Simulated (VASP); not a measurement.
# CdO in VASP: relaxation of the atoms with PBE

Aim: the relaxation of the atoms of CdO with PBE.

Everything below comes from runs of VASP 6.6.1. Logs are shortened: lines on timing, memory, paths and dates and some standing lists are left out, and cuts for length are marked.

## Step 1: Starting point

The cell holds a slab with vacuum, 10 atoms: a = 3.323 Å, b = 4.700 Å, c = 20.647 Å, α = 90.00°, β = 90.00°, γ = 90.00°.

The cell was built by a generator and needn't be a form met in nature.

## Step 2: Relaxation of the atoms, PBE

File INCAR:

```
ALGO = Fast
DIPOL = 0.5 0.5 0.500
EDIFF = 1E-6
EDIFFG = -0.01
ENCUT = 520
GGA = PE
IBRION = 2
IDIPOL = 3
ISIF = 2
ISMEAR = 0
KPAR = 4
LASPH = True
LCHARG = False
LDIPOL = True
LREAL = False
LWAVE = False
NELM = 120
NSW = 90
PREC = Accurate
SIGMA = 0.03
```

File KPOINTS:

```
k-points
0
Gamma
  8 6 1
```

File POSCAR:

```
CdO
1.0
    3.3234019000      0.0000000000      0.0000000000
    0.0000000000      4.7000000000      0.0000000000
    0.0000000000      0.0000000000     20.6468000000
Cd O
5 5
Direct
    0.0000000000      0.0000000000      0.3390355900
    0.5000000000      0.5000000000      0.4195177900
    1.0000000000      0.0000000000      0.5000000000
    0.5000000000      0.5000000000      0.5804822100
    1.0000000000      0.0000000000      0.6609644100
    0.0000000000      0.5000000000      0.3390355900
    0.5000000000      1.0000000000      0.4195177900
    0.0000000000      0.5000000000      0.5000000000
    0.5000000000      0.0000000000      0.5804822100
    0.0000000000      0.5000000000      0.6609644100
```

Potentials or basis: VASP PAW PBE potentials, release 64 (Cd, O).

Run with:

```sh
$ cat potpaw_PBE.64/Cd/POTCAR potpaw_PBE.64/O/POTCAR > POTCAR
$ mpirun -np 4 vasp_std > vasp.out
```

OUTCAR:

```text
EDIFF = 1E-6
   EDIFFG = -0.01
   ENCUT = 520
   GGA = PE
   IBRION = 2
   ISIF = 2
   ISMEAR = 0
   LASPH = True
   LREAL = False
   NELM = 120
   NSW = 90
   PREC = Accurate

 ion  position               nearest neighbor table
   1  0.000  0.000  0.339-   7 2.35   7 2.35   6 2.35   6 2.35   3 3.32   2 3.32   2 3.32   2 3.32
                             2 3.32
   2  0.500  0.500  0.420-   6 2.35   6 2.35   8 2.35   8 2.35   7 2.35   7 2.35   4 3.32   1 3.32
                             1 3.32   1 3.32   1 3.32   3 3.32   3 3.32   3 3.32   3 3.32
   3  0.000  0.000  0.500-   7 2.35   9 2.35   7 2.35   9 2.35   8 2.35   8 2.35   1 3.32   5 3.32
                             4 3.32   2 3.32   2 3.32   4 3.32   4 3.32   2 3.32   2 3.32   4 3.32
   4  0.500  0.500  0.580-  10 2.35  10 2.35   8 2.35   8 2.35   9 2.35   9 2.35   2 3.32   5 3.32
                             5 3.32   5 3.32   5 3.32   3 3.32   3 3.32   3 3.32   3 3.32
   5  0.000  0.000  0.661-   9 2.35   9 2.35  10 2.35  10 2.35   3 3.32   4 3.32   4 3.32   4 3.32
                             4 3.32
   6  0.000  0.500  0.339-   2 2.35   2 2.35   1 2.35   1 2.35
   7  0.500  0.000  0.420-   1 2.35   1 2.35   3 2.35   3 2.35   2 2.35   2 2.35
   8  0.000  0.500  0.500-   2 2.35   4 2.35   2 2.35   4 2.35   3 2.35   3 2.35
   9  0.500  0.000  0.580-   5 2.35   5 2.35   3 2.35   3 2.35   4 2.35   4 2.35
  10  0.000  0.500  0.661-   4 2.35   4 2.35   5 2.35   5 2.35

  LATTYP: Found a simple orthorhombic cell.
 ALAT       =     3.3234019000
 B/A-ratio  =     1.4142135503
 C/A-ratio  =     6.2125498574

  Lattice vectors:

 A1 = (   3.3234019000,   0.0000000000,   0.0000000000)
 A2 = (   0.0000000000,   4.7000000000,   0.0000000000)
 A3 = (   0.0000000000,   0.0000000000,  20.6468000000)

Analysis of symmetry for initial positions (statically):
=====================================================================
 Subroutine PRICEL returns:
 Original cell was already a primitive cell.

 Routine SETGRP: Setting up the symmetry group for a
 simple orthorhombic supercell.

 Subroutine GETGRP returns: Found  8 space group operations
 (whereof  8 operations were pure point group operations)
 out of a pool of  8 trial point group operations.

The static configuration has the point symmetry D_2h.

Analysis of symmetry for dynamics (positions and initial velocities):
=====================================================================
 Subroutine PRICEL returns:
 Original cell was already a primitive cell.

 Routine SETGRP: Setting up the symmetry group for a
 simple orthorhombic supercell.

 Subroutine GETGRP returns: Found  8 space group operations
 (whereof  8 operations were pure point group operations)
 out of a pool of  8 trial point group operations.

The dynamic configuration has the point symmetry D_2h.

 Subroutine INISYM returns: Found  8 space group operations
 (whereof  8 operations are pure point group operations),
 and found     1 'primitive' translations

----------------------------------------------------------------------------------------

                                     Primitive cell

  volume of cell :     322.5028

  direct lattice vectors                    reciprocal lattice vectors
     3.323401900  0.000000000  0.000000000     0.300896500  0.000000000  0.000000000
     0.000000000  4.700000000  0.000000000     0.000000000  0.212765957  0.000000000
     0.000000000  0.000000000 20.646800000     0.000000000  0.000000000  0.048433656

  length of vectors
     3.323401900  4.700000000 20.646800000     0.300896500  0.212765957  0.048433656

  position of ions in fractional coordinates (direct lattice)
     0.000000000  0.000000000  0.339035590
     0.500000000  0.500000000  0.419517790
     0.000000000  0.000000000  0.500000000
     0.500000000  0.500000000  0.580482210
     0.000000000  0.000000000  0.660964410
     0.000000000  0.500000000  0.339035590
     0.500000000  0.000000000  0.419517790
     0.000000000  0.500000000  0.500000000
     0.500000000  0.000000000  0.580482210
     0.000000000  0.500000000  0.660964410

  ion indices of the primitive-cell ions
   primitive index   ion index
                 1           1
                 2           2
                 3           3
                 4           4
                 5           5
                 6           6
                 7           7
                 8           8
                 9           9
                10          10

----------------------------------------------------------------------------------------

 KPOINTS: k-points

Automatic generation of k-mesh.
 Grid dimensions read from file:
 generate k-points for:    8    6    1

 Generating k-lattice:

  Cartesian coordinates                     Fractional coordinates (reciprocal lattice)
     0.037612063  0.000000000  0.000000000     0.125000000  0.000000000  0.000000000
     0.000000000  0.035460993  0.000000000     0.000000000  0.166666667  0.000000000
     0.000000000  0.000000000  0.048433656     0.000000000  0.000000000  1.000000000

  Length of vectors
     0.037612063  0.035460993  0.048433656

  Shift w.r.t. Gamma in fractional coordinates (k-lattice)
     0.000000000  0.000000000  0.000000000

 Subroutine IBZKPT returns following result:
 ===========================================

 Found     20 irreducible k-points:

 Following reciprocal coordinates:
            Coordinates               Weight
  0.000000  0.000000  0.000000      1.000000
  0.125000  0.000000  0.000000      2.000000
  0.250000  0.000000  0.000000      2.000000
  0.375000  0.000000  0.000000      2.000000
  0.500000  0.000000  0.000000      1.000000
  0.000000  0.166667  0.000000      2.000000
[... 12 lines left out ...]
  0.375000  0.500000  0.000000      2.000000
  0.500000  0.500000  0.000000      1.000000
   k-points           NKPTS =     20   k-points in BZ     NKDIM =     20   number of bands    NBANDS=     54
   number of dos      NEDOS =    301   number of ions     NIONS =     10
   total plane-waves  NPLWV = 161280
   dimension x,y,z NGX =    28 NGY =   36 NGZ =  160
   dimension x,y,z NGXF=    56 NGYF=   72 NGZF=  320
   ions per type =               5   5
   NGX,Y,Z   is equivalent  to a cutoff of  14.01, 12.73, 12.88 a.u.
   NGXF,Y,Z  is equivalent  to a cutoff of  28.01, 25.47, 25.77 a.u.
 SYSTEM =  unknown system
   PREC   = accura    normal or accurate (medium, high low for compatibility)
   ISTART =      0    job   : 0-new  1-cont  2-samecut
   ICHARG =      2    charge: 1-file 2-atom 10-const
   ISPIN  =      1    spin polarized calculation?
   LNONCOLLINEAR =      F non collinear calculations
   LSORBIT =      F    spin-orbit coupling
   LASPH  =      T    aspherical Exc in radial PAW
   ENCUT  =  520.0 eV  38.22 Ry    6.18 a.u.   6.18  8.74 38.39*2*pi/ulx,y,z
   NELM   =    120;   NELMIN=  2; NELMDL= -5     # of ELM steps
   EDIFF  = 0.1E-05   stopping-criterion for ELM
   LREAL  =      F    real-space projection
   EDIFFG = -.1E-01   stopping-criterion for IOM
   NSW    =     90    number of steps for IOM
   IBRION =      2    ionic relax: 0-MD 1-quasi-New 2-CG
   NFREE  =      1    steps in history (QN), initial steepest desc. (CG)
   ISIF   =      2    stress and relaxation
   ISYM   =      2    0-nonsym 1-usesym 2-fastsym
   POTIM  = 0.5000    time-step for ionic-motion
   TEBEG  =    0.0;   TEEND  =   0.0 temperature during run
   PSTRESS=    0.0 pullay stress
   NELECT =      90.0000    total number of electrons
   NUPDOWN=      -1.0000    fix difference up-down
   EMIN   =  10.00;   EMAX   =-10.00  energy-range for DOS
   EFERMI =   0.00;   METHOD = LEGACY
   ISMEAR =     0;   SIGMA  =   0.03  broadening in eV -4-tet -1-fermi 0-gaus
   EFERMI_NEDOS =   21; number of points for ismear=-14 and -15
   IALGO  =     68    algorithm
   IMIX   =      4    mixing-type and parameters
     AMIX     =   0.40;   BMIX     =  1.00
     AMIX_MAG =   1.60;   BMIX_MAG =  1.00
  volume/ion in A,a.u.               =      32.25       217.64
  Fermi-wavevector in a.u.,A,eV,Ry     =   1.069821  2.021669 15.572103  1.144517
  Thomas-Fermi vector in A             =   2.205512
   LORBIT       =      0    0 simple, 1 ext, 2 COOP (PROOUT), +10 PAW based schemes
   GGA     = PE    functional components
   LHFCALC =     F    Hartree Fock is set to
   AEXX    =    0.0000 exact exchange contribution
   IVDW    =     0    specifies the selected vdW correction
   LEPSILON=     F    determine dielectric tensor
   LRPA    =     F    only Hartree local field effects (RPA)
 conjugate gradient relaxation of ions
 non-spin polarized calculation
 RMM-DIIS sequential band-by-band and
 Gauss-broadening in eV      SIGMA  =   0.03
  energy-cutoff  :      520.00
  volume of cell :      322.50
 maximum number of plane-waves:      8722
 NGX is ok and might be reduce to    28
   NGX = 13   NGY = 17   NGZ = 77

--------------------------------------- Ionic step        1  -------------------------------------------

 number of electron      90.0000034 magnetization

 Free energy of the ion-electron system (eV)
  ---------------------------------------------------
  ext. energy  EPLUGINS =         0.00000000
  ---------------------------------------------------
  free energy    TOTEN  =       -36.25469963 eV

  energy without entropy =      -36.25332724  energy(sigma->0) =      -36.25401343

------------------------ aborting loop because EDIFF is reached ----------------------------------------

  FORCE on cell =-STRESS in cart. coord.  units (eV):
  Direction    XX          YY          ZZ          XY          YZ          ZX
  --------------------------------------------------------------------------------------
  -------------------------------------------------------------------------------------
  Total        4.8483399     -5.5395033      1.7205899      0.0000000      0.0000000      0.0000000
  in kB       24.0863045    -27.5199686      8.5478024      0.0000000      0.0000000      0.0000000
  external PRESSURE =       1.7047128 kB  Pullay stress =       0.0000000 kB
[... 113 lines left out ...]
  FREE ENERGIE OF THE ION-ELECTRON SYSTEM (eV)
  ---------------------------------------------------
  free  energy   TOTEN  =       -36.3345501501 eV

  energy  without entropy=      -36.3335658635  energy(sigma->0) =      -36.33405801

[... ionic steps 4 to 9 ...]

--------------------------------------- Ionic step       10  -------------------------------------------

 number of electron      90.0000039 magnetization

------------------------ aborting loop because EDIFF is reached ----------------------------------------
[... 33 lines left out ...]
  FREE ENERGIE OF THE ION-ELECTRON SYSTEM (eV)
  ---------------------------------------------------
  free  energy   TOTEN  =       -36.3561429123 eV

  energy  without entropy=      -36.3546491806  energy(sigma->0) =      -36.35539605

 dipolmoment           0.000000      0.000000      0.000000 electrons x Angstroem

--------------------------------------- Ionic step       11  -------------------------------------------

 number of electron      90.0000039 magnetization

------------------------ aborting loop because EDIFF is reached ----------------------------------------
[... 39 lines left out ...]
--------------------------------------- Ionic step       12  -------------------------------------------

 number of electron      90.0000039 magnetization

 dipolmoment           0.000000      0.000000     -0.000000 electrons x Angstroem

 Free energy of the ion-electron system (eV)
  ---------------------------------------------------
  ext. energy  EPLUGINS =         0.00000000
  ---------------------------------------------------
  free energy    TOTEN  =       -36.35621288 eV

  energy without entropy =      -36.35469907  energy(sigma->0) =      -36.35545598

 E-fermi :  -1.9965     XC(G=0):  -5.5513

 val. band max:       -1.9997470160   @ k =   0.1250   0.0000   0.0000
 cond. band min:      -1.9920287356   @ k =   0.0000   0.3333   0.0000
 fundamental gap:      0.0077182805
 Fermi energy:        -1.9964679674

 k-point     1 :       0.0000    0.0000    0.0000
  band No.  band energies     occupation
      1     -19.4329      2.00000
      2     -19.2343      2.00000
      3     -18.7079      2.00000
      4     -18.3057      2.00000
      5     -18.2897      2.00000
      6      -9.9974      2.00000
[... 1129 lines left out ...]
     53       4.3262      0.00000
     54       4.7860      0.00000

------------------------ aborting loop because EDIFF is reached ----------------------------------------

 vacuum level on the upper side and lower side of the slab       (xc-potential included)        -0.245        -0.245

  FORCE on cell =-STRESS in cart. coord.  units (eV):
  Direction    XX          YY          ZZ          XY          YZ          ZX
  --------------------------------------------------------------------------------------
  -------------------------------------------------------------------------------------
  Total        4.3775222     -6.1853098     -0.0883768      0.0000000      0.0000000      0.0000000
  in kB       21.7473061    -30.7283021     -0.4390513      0.0000000      0.0000000      0.0000000
  external PRESSURE =      -3.1400158 kB  Pullay stress =       0.0000000 kB
[... 25 lines left out ...]
  FREE ENERGIE OF THE ION-ELECTRON SYSTEM (eV)
  ---------------------------------------------------
  free  energy   TOTEN  =       -36.3562128803 eV

  energy  without entropy=      -36.3546990731  energy(sigma->0) =      -36.35545598

 reached required accuracy - stopping structural energy minimisation

 vacuum level on the upper side and lower side of the slab         2.630         2.630
```

Wall time 14 min (4 MPI ranks of Intel Xeon Platinum 8259CL at 2.50GHz (Skylake/Cascade Lake), shared host); peak memory 0.61 GiB.

Results:

```yaml
Free_energy: -36.3562 eV
Energy_gained_by_relaxing: 10.2 meV/atom
Ionic_steps: 12
Largest_force_after_relaxing: 0.006 eV/Å
Band_gap_on_the_k_mesh: none (metal or under the smearing width)
```

Forces in eV/Å, atoms in the order of the input:
```
Cd   0.000  0.000 -0.006
Cd   0.000  0.000 -0.006
Cd   0.000  0.000  0.000
Cd   0.000  0.000  0.006
Cd   0.000  0.000  0.006
O    0.000  0.000 -0.001
O    0.000  0.000  0.004
O    0.000  0.000  0.000
O    0.000  0.000 -0.004
O    0.000  0.000  0.001
```

The path:
```
step  energy change (eV)  largest force (eV/Å)  pressure (GPa)
   1              0.0000                0.8113            0.17
   2             -0.0615                0.3711            0.25
   3             -0.0799                0.2180            0.39
   4             -0.0870                0.1288            0.34
   5             -0.0912                0.1724            0.26
   6             -0.0964                0.1072            0.08
   7             -0.1009                0.0368           -0.22
   8             -0.1012                0.0325           -0.32
   9             -0.1012                0.0345           -0.31
  10             -0.1014                0.0168           -0.31
  11             -0.1015                0.0175           -0.31
  12             -0.1015                0.0064           -0.31
```

Final structure:
```cif
data_structure
_symmetry_space_group_name_H-M 'P 1'
_symmetry_Int_Tables_number 1
_cell_length_a 3.3234
_cell_length_b 4.7000
_cell_length_c 20.6468
_cell_angle_alpha 90.000
_cell_angle_beta 90.000
_cell_angle_gamma 90.000
_cell_volume 322.50
loop_
_atom_site_label
_atom_site_type_symbol
_atom_site_fract_x
_atom_site_fract_y
_atom_site_fract_z
_atom_site_occupancy
Cd1 Cd 0.00000 0.00000 0.33675 1
Cd2 Cd 0.50000 0.50000 0.41440 1
Cd3 Cd 0.00000 0.00000 0.50000 1
Cd4 Cd 0.50000 0.50000 0.58560 1
Cd5 Cd 0.00000 0.00000 0.66325 1
O1 O 0.00000 0.50000 0.33747 1
O2 O 0.50000 0.00000 0.41537 1
O3 O 0.00000 0.50000 0.50000 1
O4 O 0.50000 0.00000 0.58463 1
O5 O 0.00000 0.50000 0.66253 1
```
